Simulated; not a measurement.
Method: DFT PBE, scalar-relativistic, plane waves, PAW. Cutoff 420 eV, Γ-centred meshes of about 0.25 Å⁻¹ or finer for metals and 0.3 Å⁻¹ for insulators (2π included), Gaussian smearing. No spin polarisation.

Temperature and zero-point effects are left out.

Two forms of In₂Sb₃O were relaxed alike.

A.

```xyz
6
Lattice="4.6142 0.0000 0.0000 0.0000 4.6142 0.0000 0.0000 0.0000 7.4905" Properties=species:S:1:pos:R:3 pbc="T T T"
In    2.3071    0.0000    6.3426
In    0.0000    2.3071    6.3426
Sb    2.3071    0.0000    1.8088
Sb    0.0000    2.3071    1.8088
Sb    0.0000    0.0000    4.5021
O     2.3071    2.3071    6.3138
```

B.

```xyz
6
Lattice="4.2193 0.0000 0.0000 -2.1097 3.6540 0.0000 0.0000 0.0000 10.7151" Properties=species:S:1:pos:R:3 pbc="T T T"
In    0.0000    2.4360    6.7008
In    0.0000    2.4360    2.8555
Sb    2.1097    1.2180    4.4903
Sb    2.1097    1.2180    0.7227
Sb    0.0000    0.0000    9.7000
O     0.0000    0.0000    7.6760
```

Question: Which is lower in energy, and by how much?

Answer: B is lower, by 31 meV/atom. A has space group P4mm (No. 99), 26.6 Å³/atom and no gap on its mesh; B has space group P3m1 (No. 156), 27.5 Å³/atom and no gap. Counting In or Sb atoms around O (for each partner element, those within 1.25 times its shortest distance or 1.15 times the sum of covalent radii, where it is the nearest in units of that sum or under 1.3; a plus sign parts groups by distance over the sum of covalent radii), A has O 4 and B has O 1+3. B holds Sb–Sb nets (shortest 2.99 Å); in A the shortest Sb–Sb distance is 3.26 Å, near bonding range too. In A, In is surrounded by 2 O at 2.31 Å and 3 Sb at 2.95–2.96 Å; around Sb on a site of symmetry 2mm lie 1 In at 2.96 Å, 4 Sb at 3.26 Å, 2 Sb at 3.55 Å and 2 O at 3.77 Å; O has 4 In at 2.31 Å and 8 Sb at 3.73–3.77 Å; 1 more site not described. In B, In on its first site is surrounded by 3 O at 2.62 Å and 3 Sb at 3.29 Å; Sb on its first site has 3 In at 2.93 Å and 3 In at 3.29 Å; around O lie 1 Sb at 2.02 Å and 3 In at 2.62 Å; 3 more sites not described. Both come from trial cells of a structure search, whose lowest cell (P-4m2, 26.3 Å³/atom) lies 44 meV/atom below the lower of the two.

Weakly bound directions are ill-defined at this level, which has no dispersion term (P4mm), and this can change margins and order among such cells. Spin–orbit coupling, which can matter for Sb, is left out. Cells relaxed within their symmetry can be saddle points. Some structure types and database cells were kept out of the candidates from the start, so a known form may be missing.

Timing: 3 of the runs behind this (PBE cell relaxation; inputs of 6 atoms) took 3.4 to 6.3 min of wall time each, on one thread of Arm Neoverse V1. Launch command: `dft run input.yaml --threads 1 --pin off --max-ram 2560MiB --backend cpu --events-out ev --progress --plain --runs-dir out`. The hosts were shared, so the times are rough. The program was a development build.
